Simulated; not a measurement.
**Computed properties of Al4As3N (ordering on zincblende)**

All numbers come from an electronic-structure code. The calculation is non-magnetic, and the structure need not be a phase that has been made.

An ordered 8-atom cell of Al4As3N on the zincblende lattice (R3m), relaxed with r2SCAN. It is trigonal, R3m (No. 160); a = 3.803 Å, c = 37.398 Å in the conventional setting, 19.51 Å³ an atom. N has 4 Al at 1.88–2.25 Å; As has 4 Al at 2.38–2.42 Å; As has 4 Al at 2.38–2.44 Å; As has 4 Al at 2.40–2.44 Å; Al has 3 N at 2.25 Å and 1 As at 2.42 Å; Al has 4 As at 2.38–2.44 Å; Al has 1 N at 1.88 Å and 3 As at 2.40 Å.

```
CELL_PARAMETERS angstrom
1.90137 1.09776 12.46611
-1.90137 1.09776 12.46611
0.00000 -2.19551 12.46611
ATOMIC_POSITIONS crystal
N 0.99875 0.99875 0.99875
As 0.74312 0.74312 0.74312
As 0.49962 0.49962 0.49962
As 0.25621 0.25621 0.25621
Al 0.67830 0.67830 0.67830
Al 0.43443 0.43443 0.43443
Al 0.19109 0.19109 0.19109
Al 0.94848 0.94848 0.94848
```

Relaxed lattice by functional, symmetry kept:
```tsv
functional	k mesh	a (Å)	c (Å)	volume (Å³/atom)
PBE	8×8×8	3.835	37.724	20.02
r2SCAN	8×8×8	3.803	37.398	19.51
```

On this one geometry the levels give:
```csv
level,k mesh,gap (eV),kind,edges,least direct gap (eV),rough cost
PBE,8×8×8,none (overlap 0.01),–,–,–,80 core-seconds
PBE+SOC,8×8×8,0.01,indirect,Γ–T (0.50) → Γ–T (0.30),0.11,6 core-minutes
r2SCAN,8×8×8,0.09,direct,Γ,0.09,110 core-seconds
HSE06,4×4×4,0.37,direct,Γ,0.37,12 core-minutes
```
All runs use a smearing of 0.02 eV.
Wave cutoffs: 420 eV, 500 eV (r2SCAN).
Points off the special ones are mesh points or PBE's searched band edges, reused at the other levels. Gaps under 0.1 eV (PBE+SOC, r2SCAN) can't be told from a closed one: the bands may be in normal order or already inverted, which a gap's size doesn't show.
Costs come from shared machines and give only the order; PBE's includes the band path. The runs had 4 threads of Arm Neoverse V2 (shared host).

With HSE06 the gap is 0.37 eV and direct, at Γ. With PBE+SOC the valence top lies at Γ–T (0.50 of the way from Γ) and the conduction bottom at Γ–T (0.30 of the way from Γ), 0.01 eV higher; the smallest vertical gap, at Γ–T (0.30 of the way from Γ), is 0.11 eV. (With 0.02 eV of smearing so small a gap leaves both edges partly filled, and it could close between the points sampled.) With so small a gap spin-orbit coupling can invert the bands, which the size of the gap doesn't show: the edges may have crossed and parted again.

The levels disagree on the kind of gap: direct with r2SCAN, HSE06; indirect with PBE+SOC; no gap with PBE.

Only the levels marked +SOC include spin-orbit coupling.
